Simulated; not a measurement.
Thermal properties of Si3Ge from its phonons

Theory: DFT PBE, scalar-relativistic, plane waves, PAW. Settings: 420 eV plane-wave cutoff, Γ-centred 10×10×6 mesh, fixed occupations. No spin polarisation. Phonons by linear response, acoustic sum rule imposed.

The cell, relaxed at this level:
```yaml
crystal:
  lattice:
    - [3.91238, 0.00000, 0.00000]
    - [0.00000, 3.91238, 0.00000]
    - [0.00000, 0.00000, 5.53206]
  atoms:
    - { symbol: Si, position: [0.50000, 0.50000, 0.00000] }
    - { symbol: Si, position: [0.00000, 0.50000, 0.75587] }
    - { symbol: Si, position: [0.50000, 0.00000, 0.24413] }
    - { symbol: Ge, position: [0.00000, 0.00000, 0.50000] }
```

It was reached by relaxing an invented guess, and it needn't be the stable form of this composition. The q mesh is coarse, so values between its points are rough.

Force constants from linear response on a 2×2×1 q mesh, interpolated to a fine mesh.

Problem. How much zero-point energy does an atom carry?

Solution. 53.3 meV.

Problem. How large are the vibrational entropy and heat capacity at 300 K?

Solution. S = 2.78 k_B and C_V = 2.51 k_B per atom, 84 % of the Dulong–Petit value.

Problem. Tabulate them against temperature.

Solution.
| T (K) | F_vib (meV/atom) | S (k_B/atom) | C_V (k_B/atom) |
| --- | --- | --- | --- |
| 100 | 51.1 | 0.73 | 1.13 |
| 200 | 40.0 | 1.84 | 2.08 |
| 300 | 20.0 | 2.78 | 2.51 |
| 400 | -7.3 | 3.53 | 2.70 |
| 500 | -40.4 | 4.14 | 2.80 |
| 600 | -78.4 | 4.66 | 2.86 |
| 700 | -120.6 | 5.10 | 2.90 |
| 800 | -166.2 | 5.49 | 2.92 |
| 900 | -215.1 | 5.84 | 2.94 |
| 1000 | -266.7 | 6.15 | 2.95 |

The PBE phonon run behind this took 13 min of wall time on one thread of Intel Xeon Platinum 8259CL (Skylake/Cascade Lake), with a peak memory of 2.1 GiB. Launch command: `dft run input.yaml --threads 1 --pin off --max-ram 2560MiB --backend cpu --events-out ev --progress --plain --runs-dir out`. The host was shared, so the time is rough. The program was a development build.
